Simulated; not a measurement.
Input and command of a plane-wave DFT calculation:

```yaml
crystal:
  lattice:
    - [2.9857620766, 0.0, 0.0]
    - [0.0, 2.9857620766, 0.0]
    - [0.0, 0.0, 8.6102922586]
  atoms:
    - { symbol: B, position: [0.0, 0.0, 0.0] }
    - { symbol: B, position: [0.5, 0.5, 0.5] }
    - { symbol: W, position: [0.0, 0.5, 0.125] }
    - { symbol: W, position: [0.0, 0.5, 0.625] }
    - { symbol: W, position: [0.5, 0.0, 0.375] }
    - { symbol: W, position: [0.5, 0.0, 0.875] }
basis:
  ecutwfc: 420
kpoints:
  mp_grid: { grid: [6, 6, 2] }
hamiltonian:
  xc: pbe
scf:
  occupations: { method: gaussian, width: 0.1 }
  lower_state_search: "off"
output:
  forces: true
  stress: true
  eigenvalues: true
```

```bash
dft run input.yaml --threads 1 --pin off --max-ram 2560MiB --backend cpu --events-out ev --progress --plain --runs-dir out
```

Processor: Intel(R) Xeon(R) Platinum 8259CL CPU @ 2.50GHz (Skylake/Cascade Lake), 1 thread, on a host shared with other jobs.

Problem. Estimate time, memory and problem size.

Solution. About 4.9 s on 1 thread of Intel(R) Xeon(R) Platinum 8259CL CPU @ 2.50GHz (Skylake/Cascade Lake), with other jobs on the host, peak memory 0.4 GiB. It solves 38 bands at 20 k points (the mesh reduced by the symmetry that the task leaves, which can be less than the crystal's) with about 1449 plane waves, in 6 SCF iterations.
